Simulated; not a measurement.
This guess for H2Cl3 is about to be relaxed.

```xyz
5
Lattice="3.5781 0.0000 0.0000 0.0000 3.5781 0.0000 0.0000 0.0000 7.3138" Properties=species:S:1:pos:R:3 pbc="T T T"
H     1.7891    0.0000    1.9174
H     0.0000    1.7891    5.3965
Cl    0.0000    1.7891    2.6714
Cl    1.7891    0.0000    4.6424
Cl    1.7891    1.7891    0.0000
```

All numbers below come from DFT PBE+D3(BJ), scalar-relativistic, plane waves, PAW. Cutoff 420 eV, Gaussian smearing, Γ-centred meshes. Cell and atoms relax first on a coarse mesh and then on a finer one. In between, the cell is made exact in the group found at 0.06 Å. In metals the finer mesh still leaves noise of several meV/atom or more. The steps can't lower the symmetry of their start. No spin polarisation.

A guess keeps its type if space group and coordination stay and the shape of the cell changes little (axis ratios within about 15 %, angles within 6°); the volume may change.

Question: Does this structure survive the relaxation?

Answer: It doesn't keep its type. The symmetry stays P-4m2 (No. 115). The volume per atom shrinks by 3.3 %, from 18.7 to 18.1 Å³. The shortest distance goes from 2.62 Å (H–Cl) to 1.55 Å (H–Cl). The ratio c/a of the conventional cell changes by a factor of 1.49. Counting neighbours within 15 % of an atom's shortest distance, the start has Cl 4/5, H 7 and the end Cl 4/7, H 2. In detail, at the end H is surrounded by 2 Cl at 1.55 Å, 4 H at 2.19 Å and 1 Cl at 3.08 Å; around Cl on a site of symmetry 2mm lie 1 H at 3.08 Å, 4 Cl at 3.10 Å and 2 Cl at 3.43 Å; around Cl on a site of symmetry -4m2 lie 4 H at 1.55 Å, 4 Cl at 3.10 Å and 4 Cl at 3.43 Å.

```xyz
5
Lattice="3.0992 0.0000 0.0000 0.0000 3.0992 0.0000 0.0000 0.0000 9.4277" Properties=species:S:1:pos:R:3 pbc="T T T"
H     1.5496    0.0000    0.0179
H     0.0000    1.5496    9.4098
Cl    0.0000    1.5496    3.0591
Cl    1.5496    0.0000    6.3686
Cl    1.5496    1.5496    0.0000
```

The last run used a 12×12×4 mesh (in the run's order of axes) for its 5-atom cell and Gaussian smearing of 0.10 eV. An odd number of electrons in the primitive cell allows no gap without spin; a larger cell or a magnetic state could open one. The cell is a metal run without spin; a magnetic state may lie lower. A structure relaxed within its symmetry needn't be a true minimum. Another cell of H2Cl3 relaxed alike, in Immm, lies 0.54 eV/atom lower, so this cell isn't the stable form at this level.

In counts of neighbours, a slash parts the counts of unlike sites.

Wall times with 5 atoms in the input, where recorded: PBE+D3(BJ) single point, 7.6 s; PBE+D3(BJ) cell relaxation (3 runs), 2.2 to 8.6 min each. They ran on one thread of Intel Xeon at 2.5 GHz (Skylake/Cascade Lake). Launch command: `dft run input.yaml --threads 1 --pin off --max-ram 2560MiB --backend cpu --events-out ev --progress --plain --runs-dir out`. This isn't a like-for-like benchmark. The hosts were shared, so the times are rough. The program was a development build.
